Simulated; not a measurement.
Computed with an electronic-structure code, DFT PBE, scalar-relativistic, plane waves, PAW. All cells share a 420 eV cutoff and Γ-centred k meshes spaced at most about 0.3 Å⁻¹ (about 0.25 or finer for metals, 2π included). No spin polarisation.

These are static total energies at zero pressure.

Question: Which of these relaxed structures of YBe is the lowest in energy?
A.

```xyz
2
Lattice="3.4186 0.0000 0.0000 0.0000 3.4186 0.0000 0.0000 0.0000 3.4186" Properties=species:S:1:pos:R:3 pbc="T T T"
Y     1.7093    1.7093    1.7093
Be    0.0000    0.0000    0.0000
```

B.

```xyz
2
Lattice="0.0000 2.8442 2.8442 2.8442 0.0000 2.8442 2.8442 2.8442 0.0000" Properties=species:S:1:pos:R:3 pbc="T T T"
Y     0.0000    0.0000    0.0000
Be    2.8442    2.8442    2.8442
```

C.

```xyz
4
Lattice="3.1354 0.0000 0.0000 0.0000 3.1354 0.0000 0.0000 0.0000 8.0006" Properties=species:S:1:pos:R:3 pbc="T T T"
Y     1.5677    0.0000    5.4721
Y     0.0000    1.5677    2.5284
Be    1.5677    0.0000    0.4598
Be    0.0000    1.5677    7.5407
```

Answer: A. The next of these, C, lies 204 meV/atom higher. Forms: A caesium chloride type, Pm-3m; C P4/nmm; B rock salt type, Fm-3m. Counting all near atoms (those within 1.25 times the shortest distance at each site; a plus sign parts nearer from farther groups): A has Y 8+6, Be 8+6; C has Y 9+4, Be 4+1; B has Y 6, Be 6. All come from invented guesses. Even the lowest of the cells shown lies +0.09 eV/atom against the elements.

Cells relaxed within their symmetry can be saddle points. Some candidate types were left out of the draw beforehand, so a known form may be missing.
